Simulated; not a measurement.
Two states of TiPdS2

```
Ti Pd S
1.0
     4.36188    0.00000    0.00000
     0.00788   -3.87526    0.00000
     0.00000    0.00000   19.10265
Ti Pd S
2 2 4
Direct
  0.78864 0.25874 0.36594
  0.24445 0.76385 0.08092
  0.24363 0.78060 0.25757
  0.73738 0.27949 0.17472
  0.76996 0.74902 0.24886
  0.23377 0.22842 0.21532
  0.25513 0.74609 0.38566
  0.73821 0.27363 0.07211
```

Level: r2SCAN; 500 eV; 4×5×1 (shifted by 0.5, 0, 0 steps) mesh; fermi-dirac occupations (width 0.0408 eV); the program, fixed geometry.

State A: no moments (no spin polarisation). State B: Ti1 up, Ti2 up (collinear spin).

Q: Compare the two self-consistent states.

A: State B is lower by 216.9 meV an atom at zero smearing; in free energy at this smearing B lies -212.7 meV an atom from A.

```json
{"state": "A", "free energy (meV/atom)": "212.7", "largest moment in a small sphere (μB)": "0.00", "net moment (μB/cell)": "0.00", "gap on mesh (eV)": "metal", "pressure (GPa)": "6.9", "largest force (eV/Å)": "8.30"}
{"state": "B", "free energy (meV/atom)": "0.0", "largest moment in a small sphere (μB)": "1.67", "net moment (μB/cell)": "3.38", "gap on mesh (eV)": "metal", "pressure (GPa)": "8.5", "largest force (eV/Å)": "8.75"}
```

Origin: a slab in vacuum, so it need not be a known compound. Caveats: the exchange-correlation potential is rough where the density is thin; the k mesh is coarse if the cell is a metal; atoms or cell far from equilibrium; stress is the mean over slab and vacuum.

Of two timed runs behind this (inputs of 8 atoms), the shorter took 1.9 min of wall time and the longer 3.8 min, on one thread (processor not recorded). The program was a development build.
